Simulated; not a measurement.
Input

```yaml
crystal:
  lattice:
    - [-1.3796019411, 1.3796019411, 1.3796019411]
    - [1.3796019411, -1.3796019411, 1.3796019411]
    - [1.3796019411, 1.3796019411, -1.3796019411]
  atoms:
    - { symbol: Cr, position: [0.0, 0.0, 0.0] }
hamiltonian:
  xc: blyp
  pseudopotentials:
    kind: paw
    paw:
      Cr: "pseudopotentials/Cr.paw"
basis:
  ecutwfc: 420
  fft_grid_basis: typed
kpoints:
  mp_grid: { grid: [25, 25, 25], shift: [0, 0, 0] }
magnetization:
  spin_polarized: false
scf:
  occupations: { method: fermi_dirac, width: 0.1 }
output:
  stress: true
```

Terminal output

```
Engine: dft, aarch64-unknown-linux-gnu
Pseudopotentials: kind: paw
Pseudopotential: Cr, paw, valence charge 14, recommended cutoff 420 eV (normal) 
Functional definition: BLYP
  parameter beta = 0.0042
  parameter a = 0.04918
  parameter b = 0.132
  parameter c = 0.2533
  parameter d = 0.349
  exchange = b88_x(beta = beta)
  correlation = lyp_c(a = a, b = b, c = c, d = d)
Crystal: 1 atoms, lattice volume = 10.503 Å³
Basis set: ecut = 420 eV, 201 PW (Γ), exchange–correlation on 32×32×32 points (8 copies of the dense FFT grid, shifted against one another)
Bands: 11, of which v1, the nominal top of the filled ones, is band 7 counted from 1 (6 counted from 0)
Symmetry: 48 space group operations
Space group: Im-3m (ITA 229), of the structure as read, at distance tolerance 2.2e-5 Å
k-points: 455 of 15625
Non-local potential: Cr, projectors of the file, l = 0: 3, l = 1: 2, l = 2: 3, l = 3: 1
PAW form: soft (Blöchl's): semilocal exchange-correlation on the pseudo side does not see the compensation charge
PAW frozen core: Cr, regenerated for the run's functional, and the local potential with it (the file was generated under x = pbe(κ = 0.804, μ = 0.2195149727645171), c = pbe(β = 0.06672455060314922))
PAW one-centre angular grid: Cr, 590 points (default); XC on 64 Gauss nodes
Initial density: superposition of atomic densities (neutral atoms: chi_scale 0, normalization atom), corrected by the library's trained network
Initial wavefunctions: pseudopotential atomic-orbital guess
Functional: x = b88, c = lyp
SCF iter   1: F=—  HF=-3384.443997 eV  |F-HF|=—  |Δ(HF+E_count)|=         —  Δρ=2.73e-2  dr2=5.98e-2  ethr=1.77e-3  ⟨swp⟩=3.9  Hψ=24579  notcnv=0
SCF iter   2: F=—  HF=-3384.433115 eV  |F-HF|=—  |Δ(HF+E_count)|=   1.09e-2  Δρ=1.36e-2  dr2=1.11e-2  ethr=4.27e-4  ⟨swp⟩=3.0  Hψ=13222  notcnv=0
SCF iter   3: F=—  HF=-3384.428852 eV  |F-HF|=—  |Δ(HF+E_count)|=   4.26e-3  Δρ=2.64e-3  dr2=3.29e-4  ethr=7.96e-5  ⟨swp⟩=2.7  Hψ=9710  notcnv=0
SCF iter   4: F=—  HF=-3384.429000 eV  |F-HF|=—  |Δ(HF+E_count)|=   1.48e-4  Δρ=2.35e-4  dr2=1.76e-6  ethr=2.35e-6  ⟨swp⟩=2.0  Hψ=6606  notcnv=0
SCF iter   5: F=—  HF=-3384.428995 eV  |F-HF|=—  |Δ(HF+E_count)|=   4.81e-6  Δρ=3.28e-5  dr2=3.31e-8  ethr=1.26e-8  ⟨swp⟩=2.7  Hψ=8104  notcnv=0
SCF iter   6: F=-3384.428995 eV  HF=-3384.428995 eV  |F-HF|=3.14e-11  |Δ(HF+E_count)|=   2.09e-8  Δρ=9.55e-7  dr2=3.18e-11  ethr=2.36e-10  ⟨swp⟩=2.0  Hψ=15687  notcnv=0
SCF 1 converged in 6 iterations: F = -3384.428995 eV  dr2 = 3.18e-11
SCF converged after 6 iterations
Free energy (F): -3384.428995 eV
Harris-Foulkes:  -3384.428995 eV  (|F-HF|=3.14e-11)
Internal energy: -3384.405036 eV  (E = F + TS)
E sigma→0 (E₀):  -3384.417016 eV
Entropy (-TS):   -0.023959 eV (-23.959 meV/atom)
Fermi energy:    22.183405 eV
--- Per-component energies (eV) ---
  E_band       = -106.771052
  E_kinetic    = 347.310142
  E_local      = -1096.122429  (includes V_loc(G=0)·N_el)
  E_nonlocal   = 80.069264
  E_hartree    = 490.155360
  E_xc         = -139.248870
  E_vxc        = -177.344666  (∫ρ·V_xc dr)
  E_paw        = -1205.336768  (= ΣΔE_a)
  E_vpaw       = -240.994349  (= ΣTr[D̂ρ^β])
  E_aug_tail   = 0.000423  (compensation charges beyond the density's cutoff)
  E_ewald      = -1861.246948
  E_core_change = 0.014790  (= ΣΔE_core)
  E_smearing   = -0.023959  (= −TS)
  E_closure    = 0.000000  (closes the sum)
  Σ components = -3384.428995   (vs F -3384.428995, Δ=0.00e0)
--- Stress (GPa, compression-positive) ---
       39.456261       0.000000       0.000000
       -0.000000      39.456261      -0.000000
        0.000000       0.000000      39.456261
  P = ⅓ Tr σ = 39.4563 GPa (394.563 kbar)
```

Run time: a run of the BLYP equation of state behind this needed 1.8 s of wall time on 4 threads (processor not recorded). The program was a development build.
